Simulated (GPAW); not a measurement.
## RuN: single point with PBEsol+U

Crystal: RuN.

```xyz
2
Lattice="0.0000 2.2548 2.2548 2.2548 0.0000 2.2548 2.2548 2.2548 0.0000" Properties=species:S:1:pos:R:3 pbc="T T T"
Ru    2.2548    2.2548    2.2548
N     0.0000    0.0000    0.0000
```

The cell comes from a database or a generator and needn't be the stable form of this composition.

```
Program             : GPAW 26.7.0
Task                : single point
Functional          : PBEsol
Potentials or basis : PAW data sets generated in the run's folder for this functional
Cutoff              : 800 eV
Basis               : pw
k mesh              : 7 × 7 × 7
Occupations         : gaussian, width 0.05 eV
Spin                : collinear spin, zero start
Starting moments    : [0.0, 0.0] μB
Fixed moment        : 0 μB
Hubbard terms       : Ru d U = 6 eV
```

* Pressure: -25.8 GPa
* Net moment: 0.00 μB per cell

Wall time 59 s on 1 thread of Intel(R) Xeon(R) Platinum 8259CL CPU @ 2.50GHz (Skylake/Cascade Lake), with other jobs on the host, peak memory 0.17 GiB.

Caveat: the total moment is fixed, so each spin has its own Fermi level. The state reached can hang on the start; a lower one may exist.
